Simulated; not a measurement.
AlBAs2 as one 4-atom ordering on the zincblende lattice, 4 atoms and 36 valence electrons in a cell of about 73 Å³, was run 9 times, each time on 2 threads of Arm Neoverse V2 (shared host).

| run | k mesh | irreducible k | cutoff (eV) | plane waves | bands | SCF iterations | wall time | peak host memory (GiB) |
| --- | --- | --- | --- | --- | --- | --- | --- | --- |
| G0W0, PBE, 117 empty bands, 80 eV | 4×4×2 | 12 | 420 | 1403 | 22 | 6 | 16 s | 0.42 |
| G0W0, PBE, 272 empty bands, 140 eV | 4×4×2 | 12 | 420 | 1403 | 22 | 6 | 81 s | 0.77 |
| G0W0, PBE, 501 empty bands, 210 eV | 4×4×2 | 12 | 420 | 1403 | 22 | 6 | 5.2 min | 1 |
| G0W0, HSE06, 272 empty bands, 140 eV | 4×4×2 | 12 | 420 | 1403 | 22 | 14 | 2.7 min | 1.1 |
| G0W0, LDA, 272 empty bands, 140 eV | 4×4×2 | 12 | 420 | 1403 | 22 | 6 | 81 s | 0.77 |
| G0W0, r2SCAN, 272 empty bands, 140 eV | 4×4×2 | 12 | 500 | 1835 | 22 | 7 | 91 s | 0.91 |
| G0W0, PBE, 272 empty bands, 140 eV, plasmon pole | 4×4×2 | 12 | 420 | 1403 | 22 | 6 | 70 s | 0.77 |
| G0W0, PBE, 117 empty bands, 80 eV | 6×6×4 | 30 | 420 | 1403 | 22 | 6 | 120 s | 0.49 |
| G0W0, PBE, 272 empty bands, 140 eV, norm-conserving | 4×4×2 | 12 | 1143 | 6337 | 22 | 8 | 2.8 min | 1.4 |

The slowest run (G0W0, PBE, 501 empty bands, 210 eV) took about 20 times as long as the quickest (G0W0, PBE, 117 empty bands, 80 eV).
